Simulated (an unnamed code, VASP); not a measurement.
This is a calculation of FeO for VASP 6.6.1.

File INCAR:

```
SYSTEM = FeO
ALGO = Normal ; EDIFF = 1E-7
ENCUT = 520 ; GGA = PE
ISIF = 2 ; ISMEAR = -1
ISPIN = 2 ; LASPH = .TRUE.
LCHARG = .FALSE. ; LMAXMIX = 4
LORBIT = 11 ; LREAL = .FALSE.
LWAVE = .FALSE. ; MAGMOM = 3 0
NBANDS = 18 ; NELM = 150
PREC = Accurate ; SIGMA = 0.05
```

Contents of KPOINTS:

```
k-points
0
G
  10 10 10
  0 0 0
```

Contents of POSCAR:

```
FeO
1.0
    2.5591389590      0.0000000000      0.0000000000
    0.0000000000      2.5591389590      0.0000000000
    0.0000000000      0.0000000000      2.5591389590
Fe O
1 1
Direct
    0.0000000000      0.0000000000      0.0000000000
    0.5000000000      0.5000000000      0.5000000000
```

Potentials or basis: VASP PAW PBE potentials, release 64 (Fe, O).

Launch:

```bash
$ cat potpaw_PBE.64/Fe/POTCAR potpaw_PBE.64/O/POTCAR > POTCAR
$ mpirun -np 1 vasp_std > vasp.out
```

Q: Set up the same calculation for the unnamed code. Potentials there: unnamed-code PAW.

A: As run (the cutoff follows the program's own potentials):

input.yaml

```yaml
crystal:
  lattice:
    - [2.559138959, 0.0, 0.0]
    - [0.0, 2.559138959, 0.0]
    - [0.0, 0.0, 2.559138959]
  atoms:
    - { symbol: Fe, position: [0.0, 0.0, 0.0], spin: 3.0 }
    - { symbol: O, position: [0.5, 0.5, 0.5] }
hamiltonian:
  xc: pbe
  pseudopotentials: { kind: paw }
magnetization:
  spin_polarized: true
kpoints:
  mp_grid: { grid: [10, 10, 10] }
scf:
  occupations: { method: fermi_dirac, width: 0.05 }
output:
  forces: true
  stress: true
  eigenvalues: true
```

Potentials or basis: unnamed-code PAW.

The run is started by

```bash
$ dft run input.yaml --threads 1 --pin off --max-ram 3584MiB --backend cpu --events-out ev --progress --plain --runs-dir out
```

Both were run:

|  | VASP | unnamed code | unnamed code less VASP |
| --- | --- | --- | --- |
| gap on the k mesh at the Fermi level (eV) | none | none | - |
| pressure (GPa) | 25.9 | 25.8 | -0.13 |
| net moment per atom (μB) | 1.99 | 1.99 | +0.002 |
| size of the moment on the site where the two differ most (μB) | 3.50 | 3.40 | -0.104 |

Site moments also hang on the region over which each program counts them. A gap of «none» marks a metal or a gap that the smearing closes. The two sets of potentials don't hold the same shells in valence.

Caveats: a cell with one magnetic atom can't hold antiferromagnetic order, which such compounds often take; semilocal functionals often make such compounds metallic where correlation or magnetic order opens a gap, which also shifts bond lengths; so large a pressure means that the cell lies far from this level's equilibrium, or that cutoff or potentials fall short (VASP); the pressure holds a Pulay correction of +0.8 GPa for the finite cutoff (unnamed code).

Run times:

|  | VASP | unnamed code |
| --- | --- | --- |
| wall time | not given | 2.1 s |
| run on | 1 core | 1 thread |
| processor | Intel Xeon 6975P-C (Granite Rapids) | Intel Xeon at 2.3 GHz |
| launch command | `mpirun -np 1 vasp_std > vasp.out` | `dft run input.yaml --threads 1 --pin off --max-ram 3584MiB --backend cpu --events-out ev --progress --plain --runs-dir out` |

Each time is that of a single run on a host shared with other jobs, which can slow it. A run may also have computed things that aren't shown. The unnamed code was a development build.
